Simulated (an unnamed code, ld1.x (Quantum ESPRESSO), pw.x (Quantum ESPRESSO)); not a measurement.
Equation-of-state test of one RRKJ potential (hafnium)

```
Element                 : Hf (Z = 72)
Generator               : ld1.x (Quantum ESPRESSO) 7.5
Type                    : norm-conserving RRKJ (Kleinman–Bylander form)
Functional              : LDA (PW92)
Relativity              : scalar-relativistic
Frozen core             : [Xe] 4f14
Valence charge          : 4
Reference configuration : 5d2 6s1 6p0 (charge +1)
Partial waves           : 6s (bound): rc 3.00 bohr; 6p (bound, empty): rc 2.90 bohr; 5d (bound): rc 1.65 bohr
Local potential         : all-electron potential smoothed inside 2.50 bohr (lloc = -2)
Core correction         : Bessel-smoothed model core inside 1.00 bohr
rho0                    : 0.02
```

Atomic tests: cutoffs needed: 35 Ry and 55 Ry (the cutoffs (Ry, on a coarse ladder) from which the occupation-weighted sum of valence levels, in a spherical-Bessel basis at the reference potential, stays within 10 and 1 mRy of its value at 400 Ry); ghost test: no extra level below or beside the all-electron valence levels (s, p, d, f tested) (spherical-Bessel basis up to 400 Ry, 20 bohr box); largest excitation error: -304 meV (all-electron minus pseudo) for 5d1 6s0 6p0, out of 7 test configurations.

Crystal test: fcc Hf in pw.x 7.5, no spin, 13³ k-points, Fermi–Dirac smearing 0.01 Ry, cutoffs 70/280 Ry. The reference is all-electron LAPW (unnamed code) with the same functional, mesh and smearing; V0 and B0 come from Birch–Murnaghan fits to the pressures at five volumes. Errors are pseudo minus all-electron; Δ is the rms difference of the E(V) curves that follow from these fits, minima aligned, over ±6 % about the mean V0. Mesh and smearing are coarse, so the numbers serve the comparison and aren't converged zero-temperature values; the lattice is a test structure that the element need not adopt.

```tsv
V (Å³/atom)	P all-electron (GPa)	P pseudo (GPa)
19.718	6.82	2.74
20.237	3.42	-0.53
20.756	0.36	-3.46
21.275	-2.39	-6.08
21.794	-4.85	-8.42
```

All-electron: a0 = 4.367 Å (V0 = 20.82 Å³/atom), B0 = 114.6 GPa.

Pseudopotential: mean pressure error (GPa): -3.82; a0 (Å): 4.320; a0 error (%): -1.09; B0 error (%): +6.8; Δ (meV/atom): 17.3. This is a poor potential for the solid. The logarithmic derivative shows an extra or strongly shifted pseudo pole above the reference energy (s near 1.10 Ry).

Problem. At the middle volume, how do free energy and pressure move when the wave cutoff is lowered (ecutrho kept at four times it)?

Solution.

```
cutoff (Ry)  shift of F (meV/atom)  shift of P (GPa)
         32                 +122.0             +0.08
         42                  +71.2             -0.99
         56                  +10.5             -0.53
```

The run at the middle volume (84 k-points, 7 iterations) took about 5.7 s on one core of a shared host (Intel(R) Xeon(R) 6975P-C, 192 threads, 378 GiB, load 89).
